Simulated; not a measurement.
Input

```yaml
crystal:
  lattice:
    - [5.8776098289, 0.0, 0.0]
    - [-2.9388049144, 5.0901594254, 0.0]
    - [0.0, 0.0, 3.668360655]
  atoms:
    - { symbol: "Y", position: [1.0, 0.0, 1.0] }
    - { symbol: "Y", position: [0.3333333333, 0.6666666667, 0.5] }
    - { symbol: "Y", position: [0.6666666667, 0.3333333333, 0.5] }
hamiltonian:
  xc: rpbe
  pseudopotentials:
    kind: paw
    paw:
      "Y": "pseudopotentials/Y.paw"
basis:
  ecutwfc: 420
  fft_grid_basis: typed
kpoints:
  mp_grid: { grid: [7, 7, 10], shift: [0, 0, 0] }
magnetization:
  spin_polarized: false
scf:
  occupations: { method: fermi_dirac, width: 0.1 }
  lower_state_search: "off"
output:
  stress: true
  write_density: true
  write_potential: true
  elf: true
  volumetric_format: npy
```

Terminal output

```
Engine: dft, x86_64-unknown-linux-gnu
Pseudopotentials: kind: paw
Pseudopotential: Y, paw, valence charge 11, recommended cutoff 420 eV (normal) 
Functional definition: RPBE
  parameter kappa = 0.804
  parameter beta = 0.06672455060314922
  exchange = rpbe_x(kappa = kappa, mu = beta*pi^2/3)
  correlation = pbe_c(beta = beta)
Crystal: 3 atoms, lattice volume = 109.750 Å³
Basis set: ecut = 420 eV, 2137 PW (Γ)
Bands: 21, of which v1, the nominal top of the filled ones, is band 17 counted from 1 (16 counted from 0)
Symmetry: 24 space group operations
Space group: P6/mmm (ITA 191), of the structure as read, at distance tolerance 4.8e-5 Å
k-points: 48 of 490
Non-local potential: Y, projectors of the file, l = 0: 3, l = 1: 2, l = 2: 2, l = 3: 1
PAW form: soft (Blöchl's): semilocal exchange-correlation on the pseudo side does not see the compensation charge
PAW frozen core: Y, regenerated for the run's functional, and the local potential with it (the file was generated under x = pbe(κ = 0.804, μ = 0.2195149727645171), c = pbe(β = 0.06672455060314922))
PAW one-centre angular grid: Y, 590 points (default); XC on 64 Gauss nodes
Initial density: superposition of atomic densities (neutral atoms: chi_scale 0, normalization atom), corrected by the library's trained network
Initial wavefunctions: pseudopotential atomic-orbital guess
Functional: x = rpbe, c = pbe(β = 0.06672455060314922)
SCF iter   1: F=—  HF=-11566.225988 eV  |F-HF|=—  |Δ(HF+E_count)|=         —  Δρ=3.21e-3  dr2=1.24e-2  ethr=1.77e-3  ⟨swp⟩=4.3  Hψ=4198  notcnv=0
SCF iter   2: F=—  HF=-11566.227746 eV  |F-HF|=—  |Δ(HF+E_count)|=   1.76e-3  Δρ=2.00e-3  dr2=4.54e-3  ethr=3.74e-5  ⟨swp⟩=1.8  Hψ=1754  notcnv=0
SCF iter   3: F=—  HF=-11566.229553 eV  |F-HF|=—  |Δ(HF+E_count)|=   1.81e-3  Δρ=3.99e-4  dr2=2.51e-4  ethr=1.38e-5  ⟨swp⟩=3.0  Hψ=1745  notcnv=0
SCF iter   4: F=—  HF=-11566.229563 eV  |F-HF|=—  |Δ(HF+E_count)|=   9.60e-6  Δρ=7.83e-5  dr2=3.85e-6  ethr=7.61e-7  ⟨swp⟩=2.6  Hψ=1583  notcnv=0
SCF iter   5: F=—  HF=-11566.229567 eV  |F-HF|=—  |Δ(HF+E_count)|=   4.50e-6  Δρ=1.28e-5  dr2=1.58e-7  ethr=1.17e-8  ⟨swp⟩=2.5  Hψ=1595  notcnv=0
SCF iter   6: F=-11566.229568 eV  HF=-11566.229568 eV  |F-HF|=2.48e-9  |Δ(HF+E_count)|=   1.68e-7  Δρ=2.90e-6  dr2=1.05e-8  ethr=3.03e-10  ⟨swp⟩=8.5  Hψ=6462  notcnv=0
SCF 1 converged in 6 iterations: F = -11566.229568 eV  dr2 = 1.05e-8
SCF converged after 6 iterations
Free energy (F): -11566.229568 eV
Harris-Foulkes:  -11566.229568 eV  (|F-HF|=2.48e-9)
Internal energy: -11566.020165 eV  (E = F + TS)
E sigma→0 (E₀):  -11566.124866 eV
Entropy (-TS):   -0.209403 eV (-69.801 meV/atom)
Fermi energy:    8.238017 eV
--- Per-component energies (eV) ---
  E_band       = -409.091235
  E_kinetic    = 907.885624
  E_local      = -1963.048185  (includes V_loc(G=0)·N_el)
  E_nonlocal   = 146.995923
  E_hartree    = 624.197151
  E_xc         = -517.751540
  E_vxc        = -592.374591  (∫ρ·V_xc dr)
  E_paw        = -8494.574998  (= ΣΔE_a)
  E_vpaw       = -156.942251  (= ΣTr[D̂ρ^β])
  E_aug_tail   = 0.000010  (compensation charges beyond the density's cutoff)
  E_ewald      = -2269.508412
  E_core_change = -0.215738  (= ΣΔE_core)
  E_smearing   = -0.209403  (= −TS)
  E_closure    = -0.000000  (closes the sum)
  Σ components = -11566.229568   (vs F -11566.229568, Δ=0.00e0)
--- Stress (GPa, compression-positive) ---
       -2.548868       0.000000      -0.000000
        0.000000      -2.548868      -0.000000
       -0.000000      -0.000000      -2.407012
  P = ⅓ Tr σ = -2.5016 GPa (-25.016 kbar)
--- Band table (eV; the first three rows and the last of 48) ---
  k-point 0: bands = ["-34.7688", "-34.7194", "-34.7006", "-14.8731", "-14.8731", "-14.7406", "-14.7406", "-14.6432", "-14.5580", "-14.5126", "-14.5067", "-14.5067", "3.8221", "7.4339", "8.2214", "8.2214", "8.2651", "8.2651", "8.6506", "9.8398", "10.4307"]
  k-point 1: bands = ["-34.7667", "-34.7185", "-34.6992", "-14.8704", "-14.8704", "-14.7346", "-14.7346", "-14.6645", "-14.5787", "-14.5363", "-14.5086", "-14.5086", "3.9696", "7.5666", "8.1746", "8.1746", "8.1822", "8.1822", "8.8869", "9.9926", "10.2770"]
  k-point 2: bands = ["-34.7613", "-34.7162", "-34.6954", "-14.8634", "-14.8634", "-14.7198", "-14.7180", "-14.7180", "-14.6326", "-14.5978", "-14.5144", "-14.5144", "4.3930", "7.8548", "7.9617", "7.9617", "8.0506", "8.0506", "9.5779", "10.1220", "10.1220"]
  k-point 47: bands = ["-34.7217", "-34.7109", "-34.7105", "-14.9280", "-14.8541", "-14.8262", "-14.7270", "-14.7178", "-14.6492", "-14.6472", "-14.6356", "-14.5001", "6.7699", "7.2063", "7.7939", "7.8108", "7.9231", "8.0447", "9.1578", "9.7512", "9.8019"]
```

Time and hardware: the RPBE equation of state behind this (3 atoms in its input) took 5.3 s on 2 threads of Intel Xeon Platinum 8259CL (Skylake/Cascade Lake). The host was shared, so the time is rough. The program was a development build.
